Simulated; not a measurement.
## N started in the widest void in rocksalt NaH, 65 atoms, charge −1

These are results of an electronic-structure code, DFT, PBEsol, PAW, plane waves, not measurements.

The input as it was run:

```yaml
crystal:
  lattice:
    - [9.585534, 0.000000, 0.000000]
    - [0.000000, 9.585534, 0.000000]
    - [0.000000, 0.000000, 9.585534]
  atoms:
    - { symbol: H, position: [0.253230, 0.998097, 0.997648] }
    - { symbol: H, position: [0.250357, 0.001171, 0.499887] }
    - { symbol: H, position: [0.252976, 0.501802, 0.001344] }
    - { symbol: H, position: [0.249197, 0.501926, 0.497855] }
    - { symbol: H, position: [0.750281, 0.996972, 0.002842] }
    - { symbol: H, position: [0.752903, 0.999488, 0.499969] }
    - { symbol: H, position: [0.750059, 0.500144, 0.000670] }
    - { symbol: H, position: [0.749488, 0.499531, 0.498731] }
    - { symbol: H, position: [0.001879, 0.247994, 0.998927] }
    - { symbol: H, position: [0.997747, 0.250048, 0.502671] }
    - { symbol: H, position: [0.994054, 0.748840, 0.995991] }
    - { symbol: H, position: [0.000894, 0.750336, 0.499413] }
    - { symbol: H, position: [0.500808, 0.250789, 0.999489] }
    - { symbol: H, position: [0.501674, 0.249141, 0.499810] }
    - { symbol: H, position: [0.500102, 0.751140, 0.998376] }
    - { symbol: H, position: [0.499826, 0.751728, 0.497123] }
    - { symbol: H, position: [0.999963, 0.999270, 0.252817] }
    - { symbol: H, position: [0.001730, 0.999303, 0.749088] }
    - { symbol: H, position: [0.997895, 0.507403, 0.248898] }
    - { symbol: H, position: [0.002961, 0.503035, 0.749355] }
    - { symbol: H, position: [0.498465, 0.998915, 0.251603] }
    - { symbol: H, position: [0.496285, 0.999984, 0.748423] }
    - { symbol: H, position: [0.499506, 0.500276, 0.253104] }
    - { symbol: H, position: [0.498442, 0.497107, 0.751851] }
    - { symbol: H, position: [0.250099, 0.249450, 0.251230] }
    - { symbol: H, position: [0.249337, 0.249175, 0.751039] }
    - { symbol: H, position: [0.250498, 0.748271, 0.253998] }
    - { symbol: H, position: [0.250302, 0.746821, 0.750041] }
    - { symbol: H, position: [0.744496, 0.245623, 0.248935] }
    - { symbol: H, position: [0.747943, 0.249334, 0.751949] }
    - { symbol: H, position: [0.748532, 0.746383, 0.248340] }
    - { symbol: H, position: [0.747226, 0.749335, 0.749928] }
    - { symbol: Na, position: [0.998250, 0.998591, 0.002384] }
    - { symbol: Na, position: [0.997158, 0.003458, 0.498510] }
    - { symbol: Na, position: [0.999584, 0.497870, 0.001642] }
    - { symbol: Na, position: [0.000469, 0.500189, 0.502684] }
    - { symbol: Na, position: [0.501477, 0.998276, 0.999779] }
    - { symbol: Na, position: [0.497408, 0.999845, 0.503863] }
    - { symbol: Na, position: [0.498539, 0.500997, 0.995927] }
    - { symbol: Na, position: [0.505011, 0.500122, 0.499555] }
    - { symbol: Na, position: [0.253319, 0.245384, 0.999963] }
    - { symbol: Na, position: [0.250810, 0.250216, 0.505022] }
    - { symbol: Na, position: [0.248616, 0.750905, 0.997895] }
    - { symbol: Na, position: [0.245527, 0.749572, 0.500419] }
    - { symbol: Na, position: [0.749857, 0.248426, 0.001177] }
    - { symbol: Na, position: [0.751837, 0.251805, 0.499825] }
    - { symbol: Na, position: [0.749958, 0.749383, 0.000481] }
    - { symbol: Na, position: [0.754227, 0.748330, 0.497958] }
    - { symbol: Na, position: [0.250807, 0.997077, 0.249156] }
    - { symbol: Na, position: [0.252110, 0.996972, 0.749051] }
    - { symbol: Na, position: [0.248359, 0.501715, 0.248121] }
    - { symbol: Na, position: [0.250408, 0.496902, 0.749664] }
    - { symbol: Na, position: [0.750731, 0.997537, 0.248848] }
    - { symbol: Na, position: [0.747170, 0.004620, 0.750259] }
    - { symbol: Na, position: [0.749898, 0.496774, 0.248419] }
    - { symbol: Na, position: [0.749530, 0.502950, 0.748101] }
    - { symbol: Na, position: [0.000723, 0.248270, 0.253066] }
    - { symbol: Na, position: [0.999988, 0.251038, 0.750335] }
    - { symbol: Na, position: [0.998288, 0.749871, 0.249140] }
    - { symbol: Na, position: [0.000607, 0.748034, 0.751475] }
    - { symbol: Na, position: [0.497268, 0.252180, 0.248298] }
    - { symbol: Na, position: [0.502758, 0.251700, 0.751194] }
    - { symbol: Na, position: [0.498250, 0.745470, 0.250238] }
    - { symbol: Na, position: [0.495996, 0.750887, 0.750837] }
    - { symbol: N, position: [0.128279, 0.373746, 0.374919] }
  symmetry: { detect: false }
kpoints:
  mp_grid: { grid: [1, 1, 1], shift: [0.25, 0.25, 0.25] }
hamiltonian:
  xc: pbesol
total_charge: -1
scf:
  occupations: { method: fermi_dirac, width: 0.01 }
relax:
  f_tol: 0.03
  max_steps: 80
  escape_saddle: false
  adjacent_minimum: "off"
output:
  forces: true
  eigenvalues: true
  populations: true
  charged_corrections: { epsilon: 9 }
```

Command:

```sh
dft run in.yaml --threads 8 --pin off --max-ram 118750MiB --runs-dir r --events-out ev --progress --plain --backend cuda --devices 0,
```

Output (machine lines and repeated set-up lines are left out; […] marks rows cut from tables):

```
Pseudopotentials: kind: paw
Functional definition: PBEsol
  exchange = pbesol_x
  correlation = pbesol_c
Crystal: 65 atoms, lattice volume = 880.742 Å³
Basis set: ecut = 420 eV, 17077 PW (Γ), exchange–correlation on 144×144×144 points (8 copies of the dense FFT grid, shifted against one another)
Bands: 228, of which v1, the nominal top of the filled ones, is band 163 counted from 1 (162 counted from 0)
Symmetry: 1 space group operations
k-points: 1
Non-local potential: H, projectors of the file, l = 0: 2, l = 1: 1
Non-local potential: Na, projectors of the file, l = 0: 3, l = 1: 2, l = 2: 1
[…]
Initial density: superposition of atomic densities (neutral atoms scaled as one to the charged cell's electrons: chi_scale 0, normalization atom), corrected by the library's trained network
Initial wavefunctions: pseudopotential atomic-orbital guess
Functional: x = pbesol(κ = 0.804, μ = 0.12345679012345678), c = pbesol(β = 0.046)
SCF iter   1: F=—  HF=-48110.223464 eV  |F-HF|=—  |Δ(HF+E_count)|=         —  Δρ=1.82e-2  dr2=2.30e0  ethr=1.77e-3  ⟨swp⟩=6.0  Hψ=870  notcnv=0  defer=15
[…]
SCF iter   2: F=—  HF=-48109.920539 eV  |F-HF|=—  |Δ(HF+E_count)|=   3.03e-1  Δρ=1.93e-2  dr2=1.87e0  ethr=7.05e-4  ⟨swp⟩=2.0  Hψ=308  notcnv=0  defer=54
[…]
SCF 1 converged in 18 iterations: F = -48109.606162 eV  dr2 = 2.18e-5
[…]
relax step   1: F+E_penalty+E_count = -48109.60616181 eV  Δ(F+E_penalty+E_count) = +0.000e0 eV  max|allowed force component| = 6.399e-1 eV/Å  Δτ_max = 0.0000 Å  (18 SCF iters, dr2 threshold 2.25e-5 eV, accepted)
Initial density: handed on by an earlier stage of this run
Initial wavefunctions: those handed on with the density
[…]
relax step   2: F+E_penalty+E_count = -48110.25522962 eV  Δ(F+E_penalty+E_count) = -6.491e-1 eV  max|allowed force component| = 1.641e0 eV/Å  Δτ_max = 0.1969 Å  (14 SCF iters, dr2 threshold 2.56e-5 eV, accepted)
[…]
relax step   3: F+E_penalty+E_count = -48111.01661639 eV  Δ(F+E_penalty+E_count) = -7.614e-1 eV  max|allowed force component| = 2.686e0 eV/Å  Δτ_max = 0.1962 Å  (8 SCF iters, dr2 threshold 1.00e-4 eV, accepted)
[…]
relax step   4: F+E_penalty+E_count = -48111.75391262 eV  Δ(F+E_penalty+E_count) = -7.373e-1 eV  max|allowed force component| = 2.369e0 eV/Å  Δτ_max = 0.2000 Å  (6 SCF iters, dr2 threshold 1.00e-4 eV, accepted)
[…]
relax step   5: F+E_penalty+E_count = -48112.95275044 eV  Δ(F+E_penalty+E_count) = -1.199e0 eV  max|allowed force component| = 3.130e0 eV/Å  Δτ_max = 0.1948 Å  (6 SCF iters, dr2 threshold 1.00e-4 eV, accepted)
[…]
relax step   6: F+E_penalty+E_count = -48114.19153884 eV  Δ(F+E_penalty+E_count) = -1.239e0 eV  max|allowed force component| = 2.009e0 eV/Å  Δτ_max = 0.1941 Å  (6 SCF iters, dr2 threshold 1.00e-4 eV, accepted)
[…]
relax step   7: F+E_penalty+E_count = -48114.09472637 eV  Δ(F+E_penalty+E_count) = +9.681e-2 eV  max|allowed force component| = 5.860e0 eV/Å  Δτ_max = 0.1972 Å  (6 SCF iters, dr2 threshold 1.00e-4 eV, rejected (line search))
[…]
relax step   8: F+E_penalty+E_count = -48114.48487485 eV  Δ(F+E_penalty+E_count) = -2.933e-1 eV  max|allowed force component| = 1.172e0 eV/Å  Δτ_max = 0.0958 Å  (7 SCF iters, accepted)
[…]
relax step   9: F+E_penalty+E_count = -48114.67742775 eV  Δ(F+E_penalty+E_count) = -1.926e-1 eV  max|allowed force component| = 1.021e0 eV/Å  Δτ_max = 0.1000 Å  (6 SCF iters, dr2 threshold 1.00e-4 eV, accepted)
[…]
relax step  10: F+E_penalty+E_count = -48114.93851193 eV  Δ(F+E_penalty+E_count) = -2.611e-1 eV  max|allowed force component| = 5.768e-1 eV/Å  Δτ_max = 0.1459 Å  (6 SCF iters, dr2 threshold 1.00e-4 eV, accepted)
[…]
relax step  11: F+E_penalty+E_count = -48115.20567567 eV  Δ(F+E_penalty+E_count) = -2.672e-1 eV  max|allowed force component| = 3.149e-1 eV/Å  Δτ_max = 0.1950 Å  (6 SCF iters, dr2 threshold 1.00e-4 eV, accepted)
[…]
relax step  12: F+E_penalty+E_count = -48115.45064514 eV  Δ(F+E_penalty+E_count) = -2.450e-1 eV  max|allowed force component| = 2.957e-1 eV/Å  Δτ_max = 0.2000 Å  (6 SCF iters, dr2 threshold 2.96e-5 eV, accepted)
[…]
relax step  13: F+E_penalty+E_count = -48115.66681018 eV  Δ(F+E_penalty+E_count) = -2.162e-1 eV  max|allowed force component| = 2.676e-1 eV/Å  Δτ_max = 0.1920 Å  (6 SCF iters, dr2 threshold 2.61e-5 eV, accepted)
[…]
relax step  14: F+E_penalty+E_count = -48115.84997577 eV  Δ(F+E_penalty+E_count) = -1.832e-1 eV  max|allowed force component| = 2.852e-1 eV/Å  Δτ_max = 0.2000 Å  (6 SCF iters, dr2 threshold 5.86e-5 eV, accepted)
[…]
relax step  15: F+E_penalty+E_count = -48115.94897511 eV  Δ(F+E_penalty+E_count) = -9.900e-2 eV  max|allowed force component| = 2.321e-1 eV/Å  Δτ_max = 0.2000 Å  (6 SCF iters, dr2 threshold 6.66e-5 eV, accepted)
[…]
relax step  16: F+E_penalty+E_count = -48115.98985001 eV  Δ(F+E_penalty+E_count) = -4.087e-2 eV  max|allowed force component| = 4.942e-1 eV/Å  Δτ_max = 0.2000 Å  (6 SCF iters, dr2 threshold 3.57e-5 eV, accepted)
[…]
relax step  17: F+E_penalty+E_count = -48116.01159064 eV  Δ(F+E_penalty+E_count) = -2.174e-2 eV  max|allowed force component| = 1.803e-2 eV/Å  Δτ_max = 0.1395 Å  (6 SCF iters, dr2 threshold 1.00e-4 eV, accepted)
[…]
SCF 18 converged in 6 iterations: F = -48116.011591 eV  dr2 = 3.38e-11
[…]
relax step  18: F+E_penalty+E_count = -48116.01159064 eV  Δ(F+E_penalty+E_count) = -5.268e-9 eV  max|allowed force component| = 1.803e-2 eV/Å  Δτ_max = 0.0000 Å  (6 SCF iters, accepted)
[…]
[…]
SCF 19 converged in 6 iterations: F = -48116.002567 eV  dr2 = 6.48e-9
  greatest PAW one-centre occupation: 0.999 electrons in one spin orbital (limit 2), on the Na atom at site 56 (counted from 0), in its partial waves of l = 0
relax step  19: F+E_penalty+E_count = -48116.00256743 eV  Δ(F+E_penalty+E_count) = +9.023e-3 eV  max|allowed force component| = 4.715e-2 eV/Å  Δτ_max = 0.0426 Å  (6 SCF iters, rejected (line search))
[…]
preconditioner: auto → Resta (q_TF=auto, 2.312 Å⁻¹)  ε∞=2.6  [insulator: Δε(μ)=2.603 eV  Ē_g=8.132 eV  σ=0.010 eV  W_gap=1.00  n_scr=178 (ndim 8)  ℏωp=10.3 eV  f_vac=0.000  D(μ)=0.00/eV (n_scr^D=0)  ε∞_Penn≈2.6]
[…]
SCF iter   5: F=-48116.012139 eV  HF=-48116.012139 eV  |F-HF|=1.15e-8  |Δ(HF+E_count)|=   1.71e-7  Δρ=2.67e-6  dr2=4.70e-8  ethr=3.73e-10  ⟨swp⟩=2.0  Hψ=327  notcnv=0  defer=61
SCF iter   6: F=-48116.012139 eV  HF=-48116.012139 eV  |F-HF|=2.71e-9  |Δ(HF+E_count)|=   1.86e-8  Δρ=8.18e-7  dr2=3.73e-9  ethr=1.44e-11  ⟨swp⟩=8.0  Hψ=1008  notcnv=0
SCF 20 converged in 6 iterations: F = -48116.012139 eV  dr2 = 3.73e-9
relax step  20: F+E_penalty+E_count = -48116.01213915 eV  Δ(F+E_penalty+E_count) = -5.485e-4 eV  max|allowed force component| = 1.284e-2 eV/Å  Δτ_max = 0.0207 Å  (6 SCF iters, accepted)
SCF converged after 6 iterations
Free energy (F): -48116.012139 eV
Harris-Foulkes:  -48116.012139 eV  (|F-HF|=2.71e-9)
Internal energy: -48116.012139 eV  (E = F + TS)
E sigma→0 (E₀):  -48116.012139 eV
Fermi energy:    3.672657 eV
--- Per-component energies (eV) ---
  E_band       = -7172.647749
  E_kinetic    = 4423.650662
  E_local      = -42599.066099  (includes V_loc(G=0)·N_el)
  E_nonlocal   = 3801.245136
  E_hartree    = 15261.063184
  E_xc         = -1578.332082
  E_vxc        = -2043.165318  (∫ρ·V_xc dr)
  E_paw        = -8243.452569  (= ΣΔE_a)
  E_vpaw       = -1277.410238  (= ΣTr[D̂ρ^β])
  E_aug_tail   = -0.031431  (compensation charges beyond the density's cutoff)
  E_ewald      = -19182.867239
  E_core_change = 1.778299  (= ΣΔE_core)
  E_smearing   = -0.000000  (= −TS)
  E_closure    = -0.000000  (closes the sum)
  E_deformation_potential = -9.657408  (in the stress; not in F)
  Σ components = -48116.012139   (vs F -48116.012139, Δ=0.00e0)
--- Forces (eV/Å), atoms counted from 1 ---
  atom   1  H     -0.00142481     0.00106066     0.00098068
  atom   2  H      0.00078143    -0.00033294    -0.00155456
  atom   3  H      0.00069900    -0.00141684    -0.00030060
  atom   4  H      0.00096115    -0.00028291    -0.00026125
  atom   5  H      0.00218097     0.00019073    -0.00030617
  atom   6  H      0.00026803     0.00066675    -0.00051211
  atom   7  H      0.00012015    -0.00010985     0.00050952
  atom   8  H      0.00019388     0.00052920     0.00030043
  atom   9  H      0.00036946    -0.00215583    -0.00022223
  atom  10  H     -0.00144161     0.00007930     0.00012948
  atom  11  H      0.00010456     0.00222989    -0.00040520
  atom  12  H     -0.00054285     0.00053162    -0.00029182
  atom  13  H     -0.00202150    -0.00061428     0.00138657
  atom  14  H     -0.00038021    -0.00049332    -0.00135798
  atom  15  H      0.00017266    -0.00047204     0.00043054
  atom  16  H     -0.00000679    -0.00026331    -0.00020503
  atom  17  H      0.00046572     0.00018632    -0.00178020
  atom  18  H      0.00008841    -0.00034371     0.00252835
  atom  19  H     -0.00159420     0.00057886     0.00018671
  atom  20  H     -0.00040562    -0.00023532     0.00060372
  atom  21  H     -0.00229339     0.00168117    -0.00044532
[…]
  atom  46  Na    -0.00146369     0.00000273    -0.00027565
  atom  47  Na     0.00021474    -0.00054668    -0.00035637
  atom  48  Na    -0.00107790     0.00068166     0.00074322
  atom  49  Na     0.00025105    -0.00365177     0.00179231
  atom  50  Na    -0.00116262     0.00114567    -0.00448683
  atom  51  Na    -0.00153166     0.00185795    -0.00001080
  atom  52  Na     0.00040150     0.00067889     0.00190482
  atom  53  Na    -0.00391006     0.00044742    -0.00099550
  atom  54  Na     0.00008098    -0.00026723    -0.00095461
  atom  55  Na    -0.00157113    -0.00080342    -0.00011484
  atom  56  Na    -0.00067432     0.00080581     0.00060614
  atom  57  Na    -0.00986232     0.00521213     0.00479019
  atom  58  Na     0.00161518    -0.00242976    -0.00319756
  atom  59  Na     0.00182747    -0.00252703    -0.00253852
  atom  60  Na    -0.00022908    -0.00070860    -0.00029046
  atom  61  Na    -0.00137203     0.00077870     0.00023803
  atom  62  Na     0.00043644     0.00004828     0.00157649
  atom  63  Na     0.00057917     0.00180185     0.00042332
  atom  64  Na     0.00004783    -0.00066511    -0.00035110
  atom  65  N      0.00303459    -0.01283862    -0.01246519
  max |Σ_I F_I| component: 1.56e-5 eV/Å
--- Charged-cell corrections in eV (Makov–Payne, q = -1.000 e, ε = 9.000) ---
  F (periodic)     = -48116.012139  (uncorrected; the corrections below are reported, never added to it)
  E_corr1          = +0.236792  (monopole, q²α_M/2εL)
  F Makov-Payne    = -48115.775347  (F + E_corr1; no measured alignment; for a localised charge, not one spread in a band: unchecked)
--- Band table (eV) ---
  k-point 0: bands = ["-48.9995", "-48.9993", "-48.9983", "-48.9951", "-48.9938", "-48.9936", "-48.9916", "-48.9895", "-48.9893", "-48.9888", "-48.9830", "-48.9812", "-48.9812", "-48.9577", "-48.9094", "-48.9087", "-48.9086", "-48.9073", "-48.9072", "-48.9065", "-48.8916", "-48.8910", "-48.8909", "-48.8898", "-48.8896", "-48.8890", "-48.5122", "-48.5115", "-48.5050", "-48.3617", "-48.3573", "-48.3 …
--- Relaxed structure (20 steps of the walk, 18 accepted, 0 SCFs on fresh bases) ---
  F+E_penalty+E_count = -48116.01213915 eV   max|allowed force component| = 1.284e-2 eV/Å
  atoms:
    - { symbol: H, position: [0.25044406193274227, 0.9962222563856664, 0.9967070527973495] }
    - { symbol: H, position: [0.2505215458516308, -0.00893784639158757, 0.5130440218331447] }
    - { symbol: H, position: [0.25053131630618963, 0.5125545883062597, -0.008457044012533877] }
    - { symbol: H, position: [0.2485424951380962, 0.5064400989643245, 0.5069222855497881] }
    - { symbol: H, position: [0.7496075186889887, 1.0020134417380409, 0.002524193115872421] }
    - { symbol: H, position: [0.7490099472434113, 1.0012324440875946, 0.5054591829441443] }
    - { symbol: H, position: [0.7490199691587991, 0.5049497375367015, 0.001727556837491687] }
    - { symbol: H, position: [0.7473768268928854, 0.5040540253601185, 0.5045510433117557] }
    - { symbol: H, position: [-0.0074315343465863465, 0.25411687412992023, 0.9966620043217475] }
    - { symbol: H, position: [0.9875343051442715, 0.2541313593232351, 0.5129091742066773] }
    - { symbol: H, position: [0.9983278919045112, 0.7532767451648749, 1.002498002623739] }
    - { symbol: H, position: [-0.0023279435804126683, 0.7525692271708023, 0.5054117731732544] }
    - { symbol: H, position: [0.5089191162722821, 0.2542726602520286, 0.9914887925063709] }
    - { symbol: H, position: [0.5028842597733425, 0.2522436734037529, 0.5069984071477505] }
    - { symbol: H, position: [0.501250780712891, 0.7527303201229899, 1.0017962407104612] }
    - { symbol: H, position: [0.5004605226106233, 0.7510048930997056, 0.5046288934400498] }
    - { symbol: H, position: [0.9925566243217767, 0.9961513443731719, 0.2545909040112371] }
    - { symbol: H, position: [-0.0016717645150905707, 1.0020089654381283, 0.7537501704298012] }
    - { symbol: H, position: [0.9875399788551482, 0.5123985715539952, 0.2546187797770022] }
    - { symbol: H, position: [-0.002334457913446781, 0.5049237554496243, 0.7530544049900928] }
    - { symbol: H, position: [0.5089250499670168, 0.9909927689000465, 0.25475325283294165] }
    - { symbol: H, position: [0.5012511901841623, 1.0013176095443441, 0.7532060357216254] }
    - { symbol: H, position: [0.5028889990901073, 0.5065054177745233, 0.25273238722581054] }
    - { symbol: H, position: [0.5004523684979546, 0.5041482686695031, 0.7514916784946564] }
    - { symbol: H, position: [0.18118431724208836, 0.18463492266024736, 0.18507414048427628] }
    - { symbol: H, position: [0.249738200396354, 0.25341136727484487, 0.750255610424485] }
    - { symbol: H, position: [0.24972458781490167, 0.7497767223579788, 0.2539076272894524] }
    - { symbol: H, position: [0.24944331193744407, 0.7520072203099175, 0.7525041816229535] }
    - { symbol: H, position: [0.7462472565061605, 0.25338691219008197, 0.2538523464261969] }
    - { symbol: H, position: [0.748410692684678, 0.2531081789525494, 0.7524654086399857] }
    - { symbol: H, position: [0.7484006181520602, 0.7520032233092568, 0.25359234830120975] }
    - { symbol: H, position: [0.7493435761609386, 0.7529950536661348, 0.7534806273050394] }
    - { symbol: Na, position: [1.0035044226779295, 1.0071426805191162, 0.007613978414846303] }
    - { symbol: Na, position: [1.0011505635405524, 0.004755806621566459, 0.5014980970027282] }
    - { symbol: Na, position: [1.0011611144992145, 0.5010161469423986, 0.0052527380932034665] }
    - { symbol: Na, position: [-0.0012566750842064108, 0.5027596412834257, 0.5032407463276908] }
    - { symbol: Na, position: [0.4973112794998779, 1.0049430170504925, 1.0054287896364111] }
    - { symbol: Na, position: [0.49922625340508436, 1.0024491627064502, 0.5034106866323974] }
    - { symbol: Na, position: [0.49923980494684467, 0.5029336000517491, 1.002941745853001] }
    - { symbol: Na, position: [0.49757012309566934, 0.5012431371375188, 0.5017353914984256] }
    - { symbol: Na, position: [0.259747649860281, 0.26341215597762446, 0.9979354870292161] }
    - { symbol: Na, position: [0.24634587521564438, 0.24994696734101232, 0.489649050896324] }
    - { symbol: Na, position: [0.249442629150146, 0.7531254731065316, 1.0027512751178873] }
    - { symbol: Na, position: [0.24889671525811802, 0.7492976855217081, 0.5041820774769572] }
    - { symbol: Na, position: [0.7494678007258757, 0.25310165768420917, 0.0027013636541542755] }
    - { symbol: Na, position: [0.7458756369516595, 0.2525376505932348, 0.5041459943982333] }
    - { symbol: Na, position: [0.750217684208962, 0.7539365225860516, 0.003884043027123169] }
    - { symbol: Na, position: [0.7493310376061019, 0.7528863218230009, 0.503216921250563] }
    - { symbol: Na, position: [0.2597278065309829, 0.9974743694627745, 0.26389789106043093] }
    - { symbol: Na, position: [0.24943971218980468, 1.0022472586736915, 0.7536078955654603] }
    - { symbol: Na, position: [0.24633865498701787, 0.48917249831063886, 0.25041619139359134] }
    - { symbol: Na, position: [0.24889272378708135, 0.5036816540666944, 0.7497718098145781] }
    - { symbol: Na, position: [0.7494692707381818, 1.0022315763261136, 0.25360655261126275] }
    - { symbol: Na, position: [0.7502197750600644, 0.0033906331601448333, 0.7544412394780051] }
    - { symbol: Na, position: [0.7458797627538792, 0.503677231692291, 0.25303003261744866] }
    - { symbol: Na, position: [0.7493187461600881, 0.5027250245686017, 0.7533756316482124] }
    - { symbol: Na, position: [-0.0059965673933695006, 0.2630974463287163, 0.2636119590324579] }
    - { symbol: Na, position: [0.998594964041477, 0.2531537562431869, 0.7535036744187336] }
    - { symbol: Na, position: [0.9985822843450584, 0.7529913176167363, 0.2536409846481042] }
    - { symbol: Na, position: [-0.00026434319539624275, 0.7539024677582032, 0.7543769725169425] }
    - { symbol: Na, position: [0.48559374287859486, 0.2499546331527782, 0.25045961701205] }
    - { symbol: Na, position: [0.5000525473975613, 0.2526001819344465, 0.7497877875579031] }
    - { symbol: Na, position: [0.500040893001578, 0.7492955078211625, 0.2530725378262538] }
    - { symbol: Na, position: [0.49908736603186876, 0.7529990921264701, 0.7534688094945622] }
    - { symbol: N, position: [0.24339111604185149, 0.24721692273248067, 0.2476905425110114] }
--- Löwdin populations: 65 sites ---
  site symbol       q [e]
     0      H      1.5519
     1      H      1.5538
[…]
    63     Na      8.4292
    64      N      6.3826
  spilling = 0.003015 (of n_electrons = 326.000000)
```

Absolute energies hang on the potentials; compare differences alone.

One k point and one spin start were run, so the state needn't be the lowest, and an added charge can sit in a band of the host.

Time: 19 s of wall time on one NVIDIA GB300 with 8 processor threads, on a host shared with other runs; peak host memory 1.9 GiB.
